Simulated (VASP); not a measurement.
# Si63C64 (a cell with a defect) in VASP: relaxation of the atoms with PBE

Aim: the relaxation of the atoms of Si63C64 (a cell with a defect) with PBE.

All numbers are computed with VASP 6.6.1; they aren't measurements. Logs are shortened: lines on timing, memory, paths and dates and some standing lists are left out, and cuts for length are marked.

## 1. Starting point

The cell holds a defect, 127 atoms: a = 12.376 Å, b = 12.376 Å, c = 10.130 Å, α = 90.00°, β = 90.00°, γ = 120.00°.

The cell was built by a generator and needn't be a form met in nature.

## 2. Relaxation of the atoms, PBE, collinear spin, ferromagnetic start

Input file INCAR:

```
SYSTEM = Si63C64
PREC = Accurate ; ENCUT = 420
EDIFF = 1E-5 ; ISMEAR = 0
SIGMA = 0.01 ; LREAL = Auto
LASPH = .True. ; NELM = 100
ALGO = Normal ; ISIF = 2
LWAVE = .False. ; LCHARG = .False.
ISPIN = 2 ; MAGMOM = 0 0 0 0 0 0 0 0 0 0 0 0 0 0 0 0 0 0 0 0 0 0 0 0 0 0 0 0 0 0 0 0 0 0 0 0 0 0 0 0 0 0 0 0 0 0 0 0 0 0 0 0 0 0 0 0 0 0 0 0 0 0 0 1 0 0 0 0 0 0 0 0 0 0 0 0 0 0 0 0 0 0 0 0 0 0 0 0 0 0 0 0 0 0 0 0 0 0 0 0 0 0 0 0 0 0 0 0 0 0 0 0 0 0 0 0 0 0 0 0 0 0 0 0 0 0 0
LORBIT = 11 ; NUPDOWN = 1
GGA = PE ; IBRION = 2
NSW = 40 ; EDIFFG = -0.02
NELECT = 507 ; ISYM = 0
NCORE = 4
```

Input file KPOINTS:

```
regular mesh
0
Gamma
  1 1 1
  0 0 0
```

Input file POSCAR:

```
Si63C64
1.0
   12.3760000000      0.0000000000      0.0000000000
   -6.1880000000     10.7179303972      0.0000000000
    0.0000000000      0.0000000000     10.1300000000
Si C
63 64
Direct
    0.0000000000      0.0000000000      0.0000000000
    0.0000000000      0.0000000000      0.5000000000
    0.1666666667      0.0833333333      0.7500000000
    0.0000000000      0.2500000000      0.0000000000
    0.0833333333      0.4166666667      0.2500000000
    0.0000000000      0.2500000000      0.5000000000
[... 119 lines left out ...]
    0.7500000000      0.7500000000      0.6875000000
    0.9166666667      0.8333333333      0.9375000000
```

Potentials or basis: VASP PAW PBE potentials, release 64 (Si, C).

The run is started by

```bash
$ cat potpaw_PBE.64/Si/POTCAR potpaw_PBE.64/C/POTCAR > POTCAR
$ mpirun -np 16 vasp_gam > vasp.out
```

OUTCAR:

```text
SYSTEM = Si63C64
   PREC = Accurate
   ENCUT = 420
   EDIFF = 1E-5
   ISMEAR = 0
   LREAL = Auto
   LASPH = .True.
   NELM = 100
   ISIF = 2
   ISPIN = 2
   LORBIT = 11
   NUPDOWN = 1
   GGA = PE
   IBRION = 2
   NSW = 40
   EDIFFG = -0.02
   NELECT = 507
   ISYM = 0

 ion  position               nearest neighbor table
   1  0.000  0.000  0.000- 115 1.90 127 1.90  68 1.90  65 1.90   4 3.09  12 3.09  20 3.09  60 3.09
                            48 3.09  16 3.09  51 3.10  13 3.10  63 3.10  61 3.10   3 3.10
   2  0.000  0.000  0.500-  77 1.90  66 1.90 125 1.90  67 1.90   6 3.09  14 3.09  22 3.09  62 3.09
                            50 3.09  18 3.09  51 3.10  13 3.10  63 3.10   3 3.10  61 3.10
   3  0.167  0.083  0.750-  82 1.90  86 1.90  67 1.90  68 1.90   7 3.09  15 3.09  23 3.09  63 3.09
                            51 3.09  19 3.09  16 3.10  18 3.10  22 3.10  20 3.10   1 3.10   2 3.10
   4  0.000  0.250  0.000- 119 1.90 115 1.90  71 1.90  48 3.09   1 3.09   8 3.09  24 3.09  52 3.09
                            20 3.09  55 3.10  51 3.10   5 3.10   7 3.10  49 3.10
   5  0.083  0.417  0.250-  72 1.90  88 1.90  69 1.90   9 3.09  25 3.09  49 3.09  53 3.09  21 3.09
                            10 3.10   8 3.10   4 3.10   6 3.10  26 3.10  24 3.10
   6  0.000  0.250  0.500-  66 1.90  69 1.90 113 1.90  70 1.90   2 3.09  10 3.09  26 3.09  50 3.09
                            22 3.09  54 3.09  55 3.10   5 3.10  51 3.10   7 3.10  49 3.10
   7  0.167  0.333  0.750-  86 1.90  90 1.90  70 1.90  71 1.90   3 3.09  11 3.09  27 3.09  51 3.09
                            23 3.09  55 3.09  20 3.10  22 3.10  26 3.10  24 3.10   6 3.10   4 3.10
   8  0.000  0.500  0.000- 123 1.90 119 1.90  75 1.90  72 1.90   4 3.09  12 3.09  28 3.09  52 3.09
                            24 3.09  56 3.09   5 3.10  59 3.10   9 3.10  55 3.10  53 3.10  11 3.10
   9  0.083  0.667  0.250-  76 1.90  72 1.90  92 1.90  73 1.90   5 3.09  13 3.09  29 3.09  53 3.09
[... 94 lines left out ...]
                             8 3.09  40 3.09  53 3.10  43 3.10  57 3.10  39 3.10  59 3.10  37 3.10
  57  0.833  0.667  0.250- 124 1.90 120 1.90  76 1.90 121 1.90  13 3.09  37 3.09  53 3.09  61 3.09
                             9 3.09  41 3.09  60 3.10  62 3.10  58 3.10  56 3.10  12 3.10  14 3.10
  58  0.750  0.500  0.500- 117 1.90 121 1.90 101 1.90 122 1.90  14 3.09  38 3.09  54 3.09  62 3.09
                            10 3.09  42 3.09  43 3.10  53 3.10  57 3.10  39 3.10  59 3.10  37 3.10
  59  0.917  0.583  0.750-  74 1.90  78 1.90 122 1.90 123 1.90  15 3.09  39 3.09  55 3.09  63 3.09
                            11 3.09  43 3.09   8 3.10  10 3.10  14 3.10  12 3.10  58 3.10  56 3.10
  60  0.750  0.750  0.000- 111 1.90 107 1.90 127 1.90 124 1.90   1 3.09  40 3.09  48 3.09  56 3.09
                            12 3.09  44 3.09  47 3.10  57 3.10  43 3.10  61 3.10  41 3.10  63 3.10
  61  0.833  0.917  0.250- 112 1.90 124 1.90  65 1.90 125 1.90  49 3.09  57 3.09  41 3.09  13 3.09
                            45 3.09  50 3.10  48 3.10  60 3.10  62 3.10   2 3.10   1 3.10
  62  0.750  0.750  0.500- 121 1.90 125 1.90 105 1.90 126 1.90   2 3.09  42 3.09  50 3.09  58 3.09
                            14 3.09  46 3.09  57 3.10  47 3.10  43 3.10  61 3.10  41 3.10  63 3.10
  63  0.917  0.833  0.750-  78 1.90  67 1.90 126 1.90 127 1.90   3 3.09  43 3.09  51 3.09  59 3.09
                            15 3.09  47 3.09  14 3.10  12 3.10   1 3.10   2 3.10  60 3.10  62 3.10
  64  0.083  0.167  0.250-  65 1.90  84 1.90  66 1.90
  65  0.000  0.000  0.188-  13 1.90  64 1.90  61 1.90   1 1.90
  66  0.083  0.167  0.438-   6 1.90   2 1.90  22 1.90  64 1.90
  67  0.000  0.000  0.688-  51 1.90  63 1.90   3 1.90   2 1.90
  68  0.167  0.083  0.938-  16 1.90  20 1.90   1 1.90   3 1.90
  69  0.083  0.417  0.438-  10 1.90   6 1.90  26 1.90   5 1.90
  70  0.000  0.250  0.688-  55 1.90  51 1.90   7 1.90   6 1.90
[... 55 lines left out ...]
 126  0.750  0.750  0.688-  47 1.90  43 1.90  63 1.90  62 1.90
 127  0.917  0.833  0.938-  12 1.90   1 1.90  60 1.90  63 1.90

IMPORTANT INFORMATION: All symmetrisations will be switched off!
NOSYMM: (Re-)initialisation of all symmetry stuff for point group C_1.

----------------------------------------------------------------------------------------

                                     Primitive cell

  volume of cell :    1343.6949

  direct lattice vectors                    reciprocal lattice vectors
    12.376000000  0.000000000  0.000000000     0.080801551  0.046650797  0.000000000
    -6.188000000 10.717930397  0.000000000     0.000000000  0.093301595  0.000000000
     0.000000000  0.000000000 10.130000000     0.000000000  0.000000000  0.098716683

  length of vectors
    12.376000000 12.376000000 10.130000000     0.093301595  0.093301595  0.098716683

  position of ions in fractional coordinates (direct lattice)
     0.000000000  0.000000000  0.000000000
     0.000000000  0.000000000  0.500000000
     0.166666667  0.083333333  0.750000000
     0.000000000  0.250000000  0.000000000
     0.083333333  0.416666667  0.250000000
     0.000000000  0.250000000  0.500000000
[... 119 lines left out ...]
     0.750000000  0.750000000  0.687500000
     0.916666667  0.833333333  0.937500000

  ion indices of the primitive-cell ions
   primitive index   ion index
                 1           1
                 2           2
                 3           3
[... 114 lines left out ...]
  volume/ion in A,a.u.               =      10.58        71.40
  Fermi-wavevector in a.u.,A,eV,Ry     =   1.182980  2.235507 19.040547  1.399441
  Thomas-Fermi vector in A             =   2.319223
   LORBIT       =     11    0 simple, 1 ext, 2 COOP (PROOUT), +10 PAW based schemes
   GGA     = PE    functional components
   LHFCALC =     F    Hartree Fock is set to
   AEXX    =    0.0000 exact exchange contribution
   IVDW    =     0    specifies the selected vdW correction
   LEPSILON=     F    determine dielectric tensor
   LRPA    =     F    only Hartree local field effects (RPA)
 conjugate gradient relaxation of ions
 spin polarized calculation
 Gauss-broadening in eV      SIGMA  =   0.01
  energy-cutoff  :      420.00
  volume of cell :     1343.69
 maximum number of plane-waves:     13172
 NGX is ok and might be reduce to    84
   NGX = 41   NGY = 41   NGZ = 33

--------------------------------------- Ionic step        1  -------------------------------------------

 number of electron     506.9999999 magnetization       1.0000000

 Free energy of the ion-electron system (eV)
  ---------------------------------------------------
  ext. energy  EPLUGINS =         0.00000000
  ---------------------------------------------------
  free energy    TOTEN  =      -955.46820165 eV

  energy without entropy =     -955.46820165  energy(sigma->0) =     -955.46820165

------------------------ aborting loop because EDIFF is reached ----------------------------------------

  FORCE on cell =-STRESS in cart. coord.  units (eV):
  Direction    XX          YY          ZZ          XY          YZ          ZX
  --------------------------------------------------------------------------------------
  -------------------------------------------------------------------------------------
  Total      -17.9120630    -23.4829465    -33.2153662     -4.8244029     -1.8710124      3.2407272
  in kB      -21.3577506    -28.0002877    -39.6049026     -5.7524582     -2.2309332      3.8641358
  external PRESSURE =     -29.6543136 kB  Pullay stress =       0.0000000 kB
[... 464 lines left out ...]
  FREE ENERGIE OF THE ION-ELECTRON SYSTEM (eV)
  ---------------------------------------------------
  free  energy   TOTEN  =      -956.6276480430 eV

  energy  without entropy=     -956.6276480430  energy(sigma->0) =     -956.62764804

[... ionic steps 4 to 17 ...]

--------------------------------------- Ionic step       18  -------------------------------------------

 number of electron     507.0000013 magnetization       1.0000000

------------------------ aborting loop because EDIFF is reached ----------------------------------------
[... 317 lines left out ...]
--------------------------------------- Ionic step       20  -------------------------------------------

 number of electron     507.0000013 magnetization       1.0000000

 Free energy of the ion-electron system (eV)
  ---------------------------------------------------
  ext. energy  EPLUGINS =         0.00000000
  ---------------------------------------------------
  free energy    TOTEN  =      -957.62155340 eV

  energy without entropy =     -957.62155340  energy(sigma->0) =     -957.62155340

 E-fermi :   7.9121     XC(G=0): -11.2294

 val. band max:        9.2908203320   @ k =   0.0000   0.0000   0.0000
 cond. band min:       9.9010435580   @ k =   0.0000   0.0000   0.0000
 fundamental gap:      0.6102232259
 Fermi energy:         9.3420953909

 spin component 1

 k-point     1 :       0.0000    0.0000    0.0000
  band No.  band energies     occupation
      1      -7.5488      1.00000
      2      -7.0217      1.00000
      3      -6.4340      1.00000
      4      -6.3957      1.00000
      5      -6.3627      1.00000
      6      -6.3626      1.00000
[... 257 lines left out ...]
    264      11.5135      0.00000
    265      11.5561      0.00000
 Fermi energy:         7.9121058529

 spin component 2

 k-point     1 :       0.0000    0.0000    0.0000
  band No.  band energies     occupation
      1      -7.4922      1.00000
      2      -6.8794      1.00000
      3      -6.4304      1.00000
      4      -6.3930      1.00000
      5      -6.3588      1.00000
      6      -6.3544      1.00000
[... 257 lines left out ...]
    264      11.5271      0.00000
    265      11.5737      0.00000
 [bands above 265 left out]

------------------------ aborting loop because EDIFF is reached ----------------------------------------

  FORCE on cell =-STRESS in cart. coord.  units (eV):
  Direction    XX          YY          ZZ          XY          YZ          ZX
  --------------------------------------------------------------------------------------
  -------------------------------------------------------------------------------------
  Total      -14.6777558    -23.8375417    -38.2745658     -7.9326075     -3.7151242      6.4347776
  in kB      -17.5012699    -28.4230952    -45.6373245     -9.4585784     -4.4297910      7.6726157
  external PRESSURE =     -30.5205632 kB  Pullay stress =       0.0000000 kB
[... 142 lines left out ...]
  FREE ENERGIE OF THE ION-ELECTRON SYSTEM (eV)
  ---------------------------------------------------
  free  energy   TOTEN  =      -957.6215534027 eV

  energy  without entropy=     -957.6215534027  energy(sigma->0) =     -957.62155340

 reached required accuracy - stopping structural energy minimisation

 total charge

# of ion       s       p       d       tot
------------------------------------------
    1        0.700   0.947   0.000   1.647
    2        0.705   0.958   0.000   1.662
    3        0.704   0.961   0.000   1.665
    4        0.728   0.901   0.000   1.629
    5        0.732   0.901   0.000   1.633
    6        0.707   0.922   0.000   1.630
[... 119 lines left out ...]
  126        0.832   1.704   0.000   2.536
  127        0.832   1.688   0.000   2.520
--------------------------------------------------
tot         97.651 168.605   0.000 266.256

 magnetization (x)

# of ion       s       p       d       tot
------------------------------------------
    1        0.001   0.004   0.000   0.005
    2        0.002   0.005   0.000   0.007
    3        0.000  -0.000   0.000   0.000
    4        0.003   0.009   0.000   0.012
    5       -0.000  -0.001   0.000  -0.001
    6        0.012   0.018   0.000   0.030
[... 119 lines left out ...]
  126       -0.000  -0.000   0.000  -0.000
  127       -0.000   0.000   0.000   0.000
--------------------------------------------------
tot          0.078   0.408   0.000   0.487
```

It took 8 min on 16 MPI ranks of AMD EPYC 9R45 (Zen 5), shared host; peak memory 0.24 GiB.

Results:

- Free energy: -957.6216 eV
- Energy gained by relaxing: 17.0 meV/atom
- Ionic steps: 20
- Largest force after relaxing: 0.016 eV/Å
- Net moment: 1.00 μB per cell
- Site moments: Si +0.01, +0.00, -0.00, +0.03; C +0.29, -0.00, -0.01, +0.00, +0.01 μB
- Valence electrons inside the program's atomic spheres: Si 1.65, 1.66, 1.67, 1.63, 1.64; C 2.35, 2.47, 2.53, 2.55, 2.52, 2.54

Forces on the atoms (eV/Å):
```
Si   0.002  0.004  0.006
Si   0.004  0.001 -0.003
Si   0.012 -0.007 -0.007
Si   0.004 -0.003 -0.006
Si  -0.001 -0.011  0.004
Si   0.002 -0.001 -0.005
Si   0.001  0.000  0.005
Si   0.003 -0.003  0.000
Si   0.003  0.004  0.003
Si   0.002  0.004 -0.002
Si  -0.001  0.002 -0.005
Si   0.004  0.005 -0.004
Si  -0.001 -0.003  0.002
Si  -0.001  0.002 -0.003
Si   0.006 -0.002  0.003
Si   0.005 -0.003 -0.006
Si   0.002  0.002  0.002
Si   0.006 -0.004  0.008
Si   0.005 -0.004  0.003
Si  -0.003 -0.003  0.006
Si  -0.009 -0.005 -0.003
Si   0.001 -0.004 -0.003
Si  -0.002  0.005 -0.005
Si  -0.003 -0.001  0.001
Si  -0.002 -0.003  0.005
Si   0.004  0.000  0.001
Si   0.000 -0.001 -0.005
Si  -0.006  0.004 -0.009
Si  -0.004  0.002  0.000
Si   0.006 -0.003  0.008
Si  -0.006  0.004 -0.006
Si  -0.006  0.003 -0.009
Si  -0.002 -0.005  0.003
Si   0.005 -0.004  0.008
Si  -0.002  0.000 -0.005
Si  -0.003 -0.006 -0.004
Si   0.001  0.001  0.006
Si  -0.002 -0.001 -0.003
Si  -0.001  0.007 -0.002
Si  -0.008  0.001 -0.005
Si   0.002 -0.001  0.008
Si   0.000  0.000  0.002
Si  -0.007  0.004 -0.004
Si  -0.010  0.006 -0.006
Si   0.002  0.003  0.005
Si   0.009 -0.005 -0.002
Si   0.002  0.000 -0.005
Si  -0.001  0.003  0.001
Si   0.009  0.006  0.004
Si   0.002 -0.003  0.001
Si   0.000 -0.001  0.005
Si   0.004 -0.001  0.000
Si   0.013 -0.007 -0.006
Si  -0.002 -0.004 -0.002
Si   0.001 -0.001 -0.003
Si   0.004 -0.002 -0.009
Si  -0.001 -0.002  0.006
Si  -0.002  0.001  0.002
Si  -0.007 -0.003 -0.002
Si  -0.005  0.007 -0.005
Si   0.000  0.010 -0.003
Si   0.000  0.000  0.002
Si  -0.005 -0.001 -0.005
C   -0.007  0.004  0.003
C   -0.006  0.007  0.005
C   -0.012  0.007  0.003
C    0.003  0.008 -0.004
C   -0.002  0.001  0.006
C   -0.004 -0.007  0.001
C    0.009 -0.005  0.009
C    0.006 -0.004 -0.004
C   -0.002 -0.011  0.004
C    0.000  0.003 -0.006
C   -0.003  0.000 -0.002
C    0.002 -0.003  0.001
C   -0.002  0.000  0.007
C    0.004  0.002  0.000
C    0.005  0.008  0.004
C   -0.007  0.002  0.000
C   -0.001  0.001  0.002
C    0.000 -0.005  0.000
C   -0.002  0.001 -0.001
C   -0.005  0.005  0.000
C   -0.009  0.001  0.005
C   -0.002 -0.005  0.000
C   -0.005 -0.006 -0.004
C   -0.008  0.002  0.007
C   -0.001 -0.001  0.002
C   -0.001 -0.004 -0.012
C    0.002 -0.008  0.003
C    0.000  0.001  0.001
C    0.004 -0.001  0.008
C    0.000  0.000 -0.011
C   -0.009 -0.008 -0.002
C   -0.001  0.001  0.007
C    0.003 -0.003  0.008
C   -0.003 -0.002 -0.006
C    0.002  0.012 -0.002
C    0.003  0.000  0.001
C   -0.001  0.001  0.007
C    0.000 -0.001 -0.014
C   -0.004 -0.008  0.004
C    0.000  0.002  0.002
C    0.006 -0.002 -0.001
C    0.008 -0.005 -0.010
C   -0.008 -0.001  0.005
C   -0.006  0.003  0.001
C   -0.006  0.003  0.004
C    0.003  0.003 -0.012
C    0.003 -0.001  0.010
C   -0.001  0.000  0.001
C    0.001  0.001  0.002
C    0.005  0.007  0.001
C    0.008  0.002  0.003
C    0.007 -0.003 -0.004
C    0.009  0.007  0.004
C    0.007 -0.004 -0.006
C   -0.002  0.002 -0.002
C    0.004 -0.002  0.006
C   -0.005  0.003  0.004
C    0.001  0.001 -0.014
C    0.000  0.000  0.005
C   -0.001 -0.001  0.002
C    0.005 -0.004 -0.001
C    0.004  0.005  0.000
C   -0.003  0.008  0.005
C   -0.006  0.006  0.007
```

Step by step:
```
step  energy change (eV)  largest force (eV/Å)  pressure (GPa)
   1              0.0000                3.3649           -2.97
   2             -1.1149                2.1326           -3.08
   3             -1.1594                1.8010           -3.06
   4             -1.8065                0.7953           -3.09
   5             -1.8326                0.8773           -3.07
   6             -2.0227                0.4130           -3.12
   7             -2.0323                0.3885           -3.13
   8             -2.0831                0.3296           -3.11
   9             -2.0948                0.2892           -3.10
  10             -2.1247                0.1816           -3.07
  11             -2.1283                0.1586           -3.06
  12             -2.1415                0.0643           -3.05
  13             -2.1425                0.0738           -3.05
  14             -2.1480                0.0638           -3.05
  15             -2.1480                0.0685           -3.05
  16             -2.1510                0.0541           -3.05
  17             -2.1512                0.0566           -3.05
  18             -2.1528                0.0237           -3.05
  19             -2.1528                0.0269           -3.05
  20             -2.1534                0.0159           -3.05
```

Caveat: the cell carries a net charge on a neutralising background, which shifts energy and pressure; the cell is charged against a uniform background, so pressure and absolute levels hang on convention; the cutoff is under 1.25 times the usual one of these potentials, so pressure, stress and relaxed cells hold a basis-set (Pulay) error; the total moment is fixed, so each spin has its own Fermi level.
